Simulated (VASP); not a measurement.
Input of a VASP 6.6.1 run:

The input INCAR:

```
SYSTEM = CaB4
PREC = Accurate ; ENCUT = 600
EDIFF = 1E-6 ; ISMEAR = 0
SIGMA = 0.05 ; LREAL = .False.
LASPH = .True. ; NELM = 80
ALGO = Normal ; ISIF = 3
LWAVE = .False. ; LCHARG = .False.
GGA = RP ; IBRION = 2
NSW = 60 ; EDIFFG = -0.01
```

KPOINTS

```
Automatic mesh
0
Gamma
  10 10 10
  0 0 0
```

The input POSCAR:

```
CaB4
1.0
   -3.0843200000      3.0843200000      1.4448500000
    3.0843200000     -3.0843200000      1.4448500000
    3.0843200000      3.0843200000     -1.4448500000
Ca B
1 4
Direct
    0.0000000000      0.0000000000      0.0000000000
    0.5000000000      0.1365600000      0.6365600000
    0.1365600000      0.5000000000      0.6365600000
    0.5000000000      0.8634400000      0.3634400000
    0.8634400000      0.5000000000      0.3634400000
```

Potentials or basis: VASP PAW PBE potentials, release 64 (Ca_sv, B).

The run is started by

```console
$ cat potpaw_PBE.64/Ca_sv/POTCAR potpaw_PBE.64/B/POTCAR > POTCAR
$ mpirun -np 1 vasp_std > vasp.out
```

Q: What does it give for the relaxed cell?

A: a = 4.675 Å, b = 4.675 Å, c = 4.675 Å, α = 95.49°, β = 95.49°, γ = 143.97°.

Q: Predict the band gap on the k mesh.

A: None (metal or under the smearing width).

Q: Predict the space group after relaxing (to 0.05 Å).

A: I4/mmm (No. 139).

Q: Estimate the relaxed volume.

A: 11.43 Å³/atom.

The path:
| step | energy change (eV) | largest force (eV/Å) | pressure (GPa) | volume (Å³) |
| --- | --- | --- | --- | --- |
| 1 | 0.0000 | 0.1287 | 3.43 | 54.98 |
| 2 | -0.0121 | 0.3404 | -0.90 | 56.87 |
| 3 | -0.0150 | 0.2048 | 0.38 | 56.29 |
| 4 | -0.0205 | 0.0233 | -0.06 | 56.88 |
| 5 | -0.0208 | 0.0278 | -0.16 | 57.03 |
| 6 | -0.0225 | 0.0120 | -0.04 | 57.10 |
| 7 | -0.0229 | 0.0015 | 0.06 | 57.14 |

Caveat: the PAW data sets were made with another functional, which shifts forces and pressure a little.

Time and hardware: the RPBE cell relaxation behind this (5 atoms in its input) needed 5.1 min on one MPI rank of Intel Xeon 6975P-C (Granite Rapids). The host was shared with other jobs, which can slow a run.
